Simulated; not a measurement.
## Energy ranking of SnW2 structures

All numbers below come from DFT PBE, scalar-relativistic, plane waves, PAW. Settings: cutoff 420 eV, Γ-centred meshes spaced at most about 0.3 Å⁻¹, and about 0.25 Å⁻¹ or finer for metals (2π included), Gaussian smearing. No spin polarisation.

Energies over the elements count from the elements' standard structures at the same level, with no fitted energy shifts. The references include grey tin.

Temperature and zero-point effects are left out. Larger cells and other orderings weren't all tried, so the list isn't exhaustive. Spin–orbit coupling, which can matter for W, is left out.

Invented guesses were relaxed alike, and ends that match in structure were merged. ΔE counts from the first row. Coordination counts all near atoms (those within 1.25 times the shortest distance at each site; a plus sign parts nearer from farther groups; a slash parts the counts of unlike sites). The ends were matched against large subsets of the Crystallography Open Database and the Materials Project, so a missing match doesn't prove that a structure is unreported.

| # | reached from | type and space group | atoms | Å³/atom | coordination | ΔE (meV/atom) | gap on mesh (eV) | in databases |
| --- | --- | --- | --- | --- | --- | --- | --- | --- |
| 1 | Cr2As type (P4/nmm) | Cu2Sb, P4/nmm (No. 129) | 6 | 20.0 | Sn 9, W 9/4+8 | 0 | 0.00 | no match |
| 2 | MoSi2 (C11b) type (I4/mmm) | MoSi2 (C11b), I4/mmm (No. 139) | 3 | 17.6 | Sn 14, W 14 | 15 | 0.00 | no match |
| 3 | Be2Cu type (Fd-3m) | cubic Laves (C15), Fd-3m (No. 227) | 6 | 18.7 | Sn 16, W 6+6 | 181 | 0.00 | no match |
| 4 | BaAu2 type (P6/mmm) | P6/mmm (No. 191) | 3 | 18.4 | Sn 14, W 3+8 | 458 | 0.00 | no match |
| 5 | FeSi2 type (P4/mmm) | P4/mmm (No. 123) | 3 | 19.1 | Sn 12, W 1+8 | 680 | 0.00 | no match |

The lowest: Space group P4/nmm (No. 129), tetragonal, a = 4.274 Å, c = 6.585 Å. Around Sn lie 9 W at 2.88–3.08 Å; W on a site of symmetry -4m2 is surrounded by 4 W at 2.65 Å, 4 W at 3.02 Å and 4 Sn at 3.03 Å; W on a site of symmetry 4mm has 4 W at 2.65 Å, 1 Sn at 2.88 Å and 4 Sn at 3.08 Å. Its energy over the elements is +0.46 eV/atom. A positive value: parting into the elements would lower its energy. An observed structure of this formula, if there is one, may be missing.

```
CELL_PARAMETERS angstrom
4.27397 0.00000 0.00000
0.00000 4.27397 0.00000
0.00000 0.00000 6.58489
ATOMIC_POSITIONS crystal
Sn 0.50000 0.00000 0.32570
Sn 0.00000 0.50000 0.67430
W 0.00000 0.00000 0.00000
W 0.50000 0.50000 0.00000
W 0.50000 0.00000 0.76278
W 0.00000 0.50000 0.23722
```

The second: Space group I4/mmm (No. 139), tetragonal, a = 3.331 Å, c = 9.513 Å. Around Sn lie 10 W at 2.90–3.06 Å and 4 Sn at 3.33 Å; around W lie 4 W at 2.73 Å, 5 Sn at 2.90–3.06 Å and 5 W at 3.33–3.39 Å. Counting all near atoms, the first has Sn 9, W 9/4+8 and the second has Sn 14, W 14. Cells relaxed within their symmetry can be saddle points.

Space group I4/mmm (No. 139). a = 3.331 Å, b = 3.331 Å, c = 9.513 Å, α = 90.00°, β = 90.00°, γ = 90.00°
```csv
atom,site,symmetry,x,y,z
Sn,2a,4/mmm,0.0000,0.0000,0.0000
W,4e,4mm,0.5000,0.5000,0.1780
```

Some candidate types were left out of the draw beforehand, so a known form may be missing.
